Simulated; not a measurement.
Theory: DFT PBE, scalar-relativistic, plane waves, PAW. Settings: cutoff 420 eV, Γ-centred meshes spaced at most about 0.3 Å⁻¹, and about 0.25 Å⁻¹ or finer for metals (2π included), Gaussian smearing. No spin polarisation.

All energies are static (0 K, no zero-point motion).

Two relaxed structures of Ge₂Sb₂Se:

A. Space group P-3m1 (No. 164), trigonal, a = 4.013 Å, c = 8.899 Å. Ge is surrounded by 3 Se at 2.86 Å and 3 Sb at 2.89 Å; Sb is surrounded by 3 Ge at 2.89 Å and 3 Sb at 3.13 Å; Se is surrounded by 6 Ge at 2.86 Å.

B. Space group P-3m1 (No. 164), trigonal, a = 4.274 Å, c = 9.605 Å. Ge is surrounded by 1 Se at 2.40 Å and 3 Sb at 2.77 Å; around Sb lie 3 Ge at 2.77 Å and 3 Sb at 3.38 Å; Se has 2 Ge at 2.40 Å.

Problem. Which form is favoured at zero pressure, and by what margin per atom?

Solution. A is lower, by 74 meV/atom. A has space group P-3m1 (No. 164), 24.8 Å³/atom and no gap on its mesh; B has space group P-3m1 (No. 164), 30.4 Å³/atom and no gap. Counting Ge or Sb atoms around Se (for each partner element, those within 1.25 times its shortest distance or 1.15 times the sum of covalent radii, where it is the nearest in units of that sum or under 1.3; the shortest distance is added where it exceeds 1.18 times the sum of covalent radii), A has Se 6 from 2.9 Å and B has Se 2. The denser one is the lower, and pressure would at first widen the difference. Even the lower one lies +0.10 eV/atom against the reference forms of the elements (uncorrected), so neither is stable at this level. Both come from invented guesses.

These runs have no spin–orbit coupling, which can matter for Sb. The zero gap of P-3m1 at 24.8 Å³/atom may come from the functional, which often closes small gaps. Cells relaxed within their symmetry can be saddle points.
